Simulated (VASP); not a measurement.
# InAs (P6_3mc) in VASP: single point with PBE

Aim: the single point of InAs with PBE.

Program: VASP 6.6.1. These are calculated values, not measurements. Logs are shortened: lines on timing, memory, paths and dates and some standing lists are left out, and cuts for length are marked.

## 1. The cell of the first run

It takes space group P6_3mc (No. 186, hexagonal). Conventional cell: a = 4.365 Å, b = 4.365 Å, c = 7.172 Å, α = 90.00°, β = 90.00°, γ = 120.00°. Around In (site symmetry 3m) lie 4 As at 2.68 to 2.69 Å. Around As (site symmetry 3m) lie 4 In at 2.68 to 2.69 Å.

The cell was built by a generator and needn't be a form met in nature.

## 2. Single point, PBE (cell and atoms relaxed at 0 GPa)

INCAR reads:

```
SYSTEM = InAs
  PREC = Accurate
  ENCUT = 520
  EDIFF = 1E-6
  ISMEAR = 0
  SIGMA = 0.02
  LREAL = .FALSE.
  LASPH = .TRUE.
  NELM = 60
  ALGO = Fast
  ISIF = 2
  LWAVE = .FALSE.
  LCHARG = .FALSE.
  GGA = PE
  NBANDS = 26
```

KPOINTS reads:

```
regular mesh
0
G
  12 12 8
  0 0 0
```

POSCAR reads:

```
InAs
1.0
    4.3651854157      0.0000000000      0.0000000000
   -2.1825927078      3.7803614622      0.0000000000
    0.0000000000      0.0000000000      7.1716576476
In As
2 2
Direct
    0.3333333333      0.6666666667      0.0002076844
    0.6666666667      0.3333333333      0.5002076844
    0.3333333333      0.6666666667      0.3747923156
    0.6666666667      0.3333333333      0.8747923156
```

Potentials or basis: VASP PAW PBE potentials, release 64 (In_d, As).

Started as:

```bash
$ cat potpaw_PBE.64/In_d/POTCAR potpaw_PBE.64/As/POTCAR > POTCAR
$ mpirun -np 1 vasp_std > vasp.out
```

OUTCAR:

```text
SYSTEM = InAs
   PREC = Accurate
   ENCUT = 520
   EDIFF = 1E-6
   ISMEAR = 0
   LREAL = .FALSE.
   LASPH = .TRUE.
   NELM = 60
   ISIF = 2
   GGA = PE

 ion  position               nearest neighbor table
   1  0.333  0.667  0.000-   4 2.68   4 2.68   4 2.68   3 2.69
   2  0.667  0.333  0.500-   3 2.68   3 2.68   3 2.68   4 2.69
   3  0.333  0.667  0.375-   2 2.68   2 2.68   2 2.68   1 2.69
   4  0.667  0.333  0.875-   1 2.68   1 2.68   1 2.68   2 2.69

  LATTYP: Found a hexagonal cell.
 ALAT       =     4.3651854157
 C/A-ratio  =     1.6429216550

  Lattice vectors:

 A1 = (   4.3651854157,   0.0000000000,   0.0000000000)
 A2 = (  -2.1825927078,   3.7803614622,   0.0000000000)
 A3 = (   0.0000000000,   0.0000000000,   7.1716576476)

Analysis of symmetry for initial positions (statically):
=====================================================================
 Subroutine PRICEL returns:
 Original cell was already a primitive cell.

 Routine SETGRP: Setting up the symmetry group for a
 hexagonal supercell.

 Subroutine GETGRP returns: Found 12 space group operations
 (whereof  6 operations were pure point group operations)
 out of a pool of 24 trial point group operations.

The static configuration has the point symmetry C_3v.
 The point group associated with its full space group is C_6v.

Analysis of symmetry for dynamics (positions and initial velocities):
=====================================================================
 Subroutine PRICEL returns:
 Original cell was already a primitive cell.

 Routine SETGRP: Setting up the symmetry group for a
 hexagonal supercell.

 Subroutine GETGRP returns: Found 12 space group operations
 (whereof  6 operations were pure point group operations)
 out of a pool of 24 trial point group operations.

The dynamic configuration has the point symmetry C_3v.
 The point group associated with its full space group is C_6v.

 Subroutine INISYM returns: Found 12 space group operations
 (whereof  6 operations are pure point group operations),
 and found     1 'primitive' translations

----------------------------------------------------------------------------------------

                                     Primitive cell

  volume of cell :     118.3465

[... 90 lines left out ...]
   ENCUT  =  520.0 eV  38.22 Ry    6.18 a.u.   8.12  8.12 13.33*2*pi/ulx,y,z
   NELM   =     60;   NELMIN=  2; NELMDL= -5     # of ELM steps
   EDIFF  = 0.1E-05   stopping-criterion for ELM
   LREAL  =      F    real-space projection
   EDIFFG = 0.1E-04   stopping-criterion for IOM
   NSW    =      0    number of steps for IOM
   IBRION =     -1    ionic relax: 0-MD 1-quasi-New 2-CG
   NFREE  =      0    steps in history (QN), initial steepest desc. (CG)
   ISIF   =      2    stress and relaxation
   ISYM   =      2    0-nonsym 1-usesym 2-fastsym
   POTIM  = 0.5000    time-step for ionic-motion
   TEBEG  =    0.0;   TEEND  =   0.0 temperature during run
   PSTRESS=    0.0 pullay stress
   NELECT =      36.0000    total number of electrons
   NUPDOWN=      -1.0000    fix difference up-down
   EMIN   =  10.00;   EMAX   =-10.00  energy-range for DOS
   EFERMI =   0.00;   METHOD = LEGACY
   ISMEAR =     0;   SIGMA  =   0.02  broadening in eV -4-tet -1-fermi 0-gaus
   EFERMI_NEDOS =   21; number of points for ismear=-14 and -15
   IALGO  =     68    algorithm
   IMIX   =      4    mixing-type and parameters
     AMIX     =   0.40;   BMIX     =  1.00
     AMIX_MAG =   1.60;   BMIX_MAG =  1.00
  volume/ion in A,a.u.               =      29.59       199.66
  Fermi-wavevector in a.u.,A,eV,Ry     =   1.101008  2.080603 16.493236  1.212219
  Thomas-Fermi vector in A             =   2.237428
   LORBIT       =      0    0 simple, 1 ext, 2 COOP (PROOUT), +10 PAW based schemes
   GGA     = PE    functional components
   LHFCALC =     F    Hartree Fock is set to
   AEXX    =    0.0000 exact exchange contribution
   IVDW    =     0    specifies the selected vdW correction
   LEPSILON=     F    determine dielectric tensor
   LRPA    =     F    only Hartree local field effects (RPA)
 non-spin polarized calculation
 RMM-DIIS sequential band-by-band and
 Gauss-broadening in eV      SIGMA  =   0.02
  energy-cutoff  :      520.00
  volume of cell :      118.35
 maximum number of plane-waves:      3224
   NGX = 17   NGY = 17   NGZ = 27

 number of electron      35.9999999 magnetization

 Free energy of the ion-electron system (eV)
  ---------------------------------------------------
  ext. energy  EPLUGINS =         0.00000000
  ---------------------------------------------------
  free energy    TOTEN  =       -15.40510210 eV

  energy without entropy =      -15.40508229  energy(sigma->0) =      -15.40509219

 E-fermi :   3.8934     XC(G=0):  -8.7910

 val. band max:        3.8933196568   @ k =   0.0000   0.0000   0.0000
 cond. band min:       4.3725560683   @ k =   0.0000   0.0000   0.1250
 fundamental gap:      0.4792364115
 Fermi energy:         3.8933657767

 k-point     1 :       0.0000    0.0000    0.0000
  band No.  band energies     occupation
      1     -10.5190      2.00000
      2     -10.4261      2.00000
      3     -10.4228      2.00000
      4     -10.4228      2.00000
      5     -10.4073      2.00000
      6     -10.4073      2.00000
[... 685 lines left out ...]
     25      10.4313      0.00000
     26      10.9996      0.00000

 [... further k-points ...]

------------------------ aborting loop because EDIFF is reached ----------------------------------------

  FORCE on cell =-STRESS in cart. coord.  units (eV):
  Direction    XX          YY          ZZ          XY          YZ          ZX
  --------------------------------------------------------------------------------------
  -------------------------------------------------------------------------------------
  Total        0.0442646      0.0442646      0.0432867      0.0000000     -0.0000000      0.0000000
  in kB        0.5992547      0.5992547      0.5860161      0.0000000     -0.0000000      0.0000000
  external PRESSURE =       0.5948418 kB  Pullay stress =       0.0000000 kB

 VOLUME and BASIS-vectors are now :
 -----------------------------------------------------------------------------
  energy-cutoff  :      520.00
  volume of cell :      118.35
      direct lattice vectors                 reciprocal lattice vectors
     4.365185416  0.000000000  0.000000000     0.229085343  0.132262485  0.000000000
    -2.182592708  3.780361462  0.000000000     0.000000000  0.264524969  0.000000000
     0.000000000  0.000000000  7.171657648     0.000000000  0.000000000  0.139437777

 POSITION                                       TOTAL-FORCE (eV/Angst)
 -----------------------------------------------------------------------------------
     -0.00000      2.52024      0.00149        -0.000000      0.000000     -0.000085
      2.18259      1.26012      3.58732        -0.000000      0.000000     -0.000085
     -0.00000      2.52024      2.68788         0.000000     -0.000000      0.000085
      2.18259      1.26012      6.27371         0.000000      0.000000      0.000085
 -----------------------------------------------------------------------------------
    total drift:                               -0.000000     -0.000000      0.000949

  FREE ENERGIE OF THE ION-ELECTRON SYSTEM (eV)
  ---------------------------------------------------
  free  energy   TOTEN  =       -15.4051020984 eV

  energy  without entropy=      -15.4050822859  energy(sigma->0) =      -15.40509219
```

OSZICAR:

```text
N       E                     dE             d eps       ncg     rms          rms(c)
DAV:   1     0.298588103555E+03    0.29859E+03   -0.16530E+04  4940   0.151E+03
DAV:   2     0.144709151638E+02   -0.28412E+03   -0.27534E+03  4984   0.367E+02
DAV:   3    -0.147453399082E+02   -0.29216E+02   -0.28827E+02  6284   0.132E+02
DAV:   4    -0.158785789254E+02   -0.11332E+01   -0.11303E+01  5894   0.277E+01
DAV:   5    -0.159246756840E+02   -0.46097E-01   -0.46090E-01  7638   0.531E+00    0.588E+00
RMM:   6    -0.154383117042E+02    0.48636E+00   -0.69588E-01  5784   0.614E+00    0.314E+00
RMM:   7    -0.154060472106E+02    0.32264E-01   -0.44595E-01  5576   0.276E+00    0.948E-01
RMM:   8    -0.154027147447E+02    0.33325E-02   -0.44697E-02  6327   0.255E+00    0.210E-01
RMM:   9    -0.154042573556E+02   -0.15426E-02   -0.13379E-02  6610   0.942E-01    0.121E-01
RMM:  10    -0.154048028750E+02   -0.54552E-03   -0.43686E-03  7993   0.531E-01    0.105E-01
RMM:  11    -0.154050336000E+02   -0.23072E-03   -0.55329E-04  6415   0.187E-01    0.347E-02
RMM:  12    -0.154050997100E+02   -0.66110E-04   -0.22945E-04  6291   0.122E-01    0.145E-02
RMM:  13    -0.154051055649E+02   -0.58549E-05   -0.11950E-04  6889   0.678E-02    0.161E-02
RMM:  14    -0.154051029101E+02    0.26547E-05   -0.33273E-05  7083   0.466E-02    0.183E-02
RMM:  15    -0.154051022397E+02    0.67042E-06   -0.10233E-05  6274   0.188E-02    0.282E-02
RMM:  16    -0.154051020984E+02    0.14132E-06   -0.22333E-06  4029   0.122E-02
   1 F= -.15405102E+02 E0= -.15405092E+02  d E =-.198125E-04
```

stdout:

```text
POSCAR found type information on POSCAR InAs
 POSCAR found :  2 types and       4 ions
 scaLAPACK will be used
 LDA part: xc-table for (Slater+PW92), standard interpolation
 POSCAR, INCAR and KPOINTS ok, starting setup
 FFT: planning ... GRIDC
 FFT: planning ... GRID_SOFT
 FFT: planning ... GRID
 WAVECAR not read
 entering main loop
```

Wall time 3 min (1 thread of Intel Xeon 6975P-C (Granite Rapids), shared host); peak memory 0.38 GiB.

Results:

- Free energy: -15.4051 eV
- Pressure: 0.1 GPa
- Band gap on the k mesh: none (metal or under the smearing width)

Levels at points of the mesh, in eV from the Fermi level:
```
           k point  band 16  band 17  band 18  band 19  band 20  band 21
(0.00, 0.00, 0.00)    -0.53    -0.09     0.00     0.00     0.60     3.72
(0.50, 0.00, 0.00)    -2.13    -1.78    -0.94     1.63     1.94     3.60
(0.00, 0.00, 0.50)    -0.53    -0.53    -0.53     1.12     1.12     4.34
(0.50, 0.00, 0.50)    -1.71    -1.62    -1.62     1.36     1.36     3.14
```
